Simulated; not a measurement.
AlGaN2 as one 4-atom ordering (P4/mmm) on the rocksalt lattice, relaxed with r2SCAN: 5 runs in a PAW code, each a construction of maximally localised Wannier functions. The symmetry is P4/mmm (No. 123, tetragonal); conventional cell a = 2.923 Å, c = 4.137 Å, 8.83 Å³ an atom. Al is surrounded by 6 N at 2.07 Å; N is surrounded by 4 Ga at 2.07 Å and 2 Al at 2.07 Å; Ga is surrounded by 6 N at 2.07 Å; N is surrounded by 4 Al at 2.07 Å and 2 Ga at 2.07 Å. Simulation only: spin-unpolarised, and no claim that this is the phase found in nature.

```
CELL_PARAMETERS angstrom
2.92257 0.00000 0.00000
0.00000 2.92257 0.00000
0.00000 0.00000 4.13723
ATOMIC_POSITIONS crystal
Al 0.00000 0.00000 0.00000
N 0.00000 0.00000 0.50000
Ga 0.50000 0.50000 0.50000
N 0.50000 0.50000 0.00000
```

Windows count from the top of the filled bands; a dash means that no such window was set (without an outer window there is no disentanglement). Rows marked drawn have settings drawn at random (some not listed).

```json
{"functional": "PBE", "SCF mesh": "6×6×6", "trial orbitals": "N p", "functions": "6", "mesh": "6×6×4", "window (eV)": "–", "frozen (eV)": "–", "settings": "chosen", "Ω total (Å²)": "9.31", "Ω invariant (Å²)": "9.20", "largest spread (Å²)": "1.72", "least projectability": "0.58", "interpolation miss of the model's filled bands (eV, to the nearest computed level)": "0.059"}
{"functional": "r2SCAN", "SCF mesh": "6×6×6", "trial orbitals": "N p", "functions": "6", "mesh": "6×6×4", "window (eV)": "–", "frozen (eV)": "–", "settings": "chosen", "Ω total (Å²)": "8.89", "Ω invariant (Å²)": "8.80", "largest spread (Å²)": "1.64", "least projectability": "0.61", "interpolation miss of the model's filled bands (eV, to the nearest computed level)": "0.051"}
{"functional": "HSE06", "SCF mesh": "6×6×4", "trial orbitals": "N p", "functions": "6", "mesh": "6×6×4", "window (eV)": "–", "frozen (eV)": "–", "settings": "chosen", "Ω total (Å²)": "8.80", "Ω invariant (Å²)": "8.71", "largest spread (Å²)": "1.61", "least projectability": "0.61", "interpolation miss of the model's filled bands (eV, to the nearest computed level)": "–"}
{"functional": "PBE", "SCF mesh": "6×6×6", "trial orbitals": "N p (plain search)", "functions": "6", "mesh": "6×6×4", "window (eV)": "–", "frozen (eV)": "–", "settings": "drawn", "Ω total (Å²)": "9.31", "Ω invariant (Å²)": "9.20", "largest spread (Å²)": "1.72", "least projectability": "0.58", "interpolation miss of the model's filled bands (eV, to the nearest computed level)": "0.059"}
{"functional": "PBE", "SCF mesh": "6×6×6", "trial orbitals": "N p (loose tolerance)", "functions": "6", "mesh": "6×6×4", "window (eV)": "–", "frozen (eV)": "–", "settings": "drawn", "Ω total (Å²)": "9.31", "Ω invariant (Å²)": "9.20", "largest spread (Å²)": "1.72", "least projectability": "0.58", "interpolation miss of the model's filled bands (eV, to the nearest computed level)": "0.059"}
```

A dash in the last column means that the miss wasn't evaluated.

Spin-orbit coupling is left out.

Timing: 5 timed runs behind this (inputs of 4 atoms) took 1.1 to 65 s of wall time each (median 1.1 s), on 4 threads of Arm Neoverse V2. Launch command: `dft run input.yaml --threads 4 --pin off --max-ram 3686MiB --backend cpu --events-out ev --progress --plain --runs-dir out`. The hosts were shared, so the times are rough. The program was a development build.
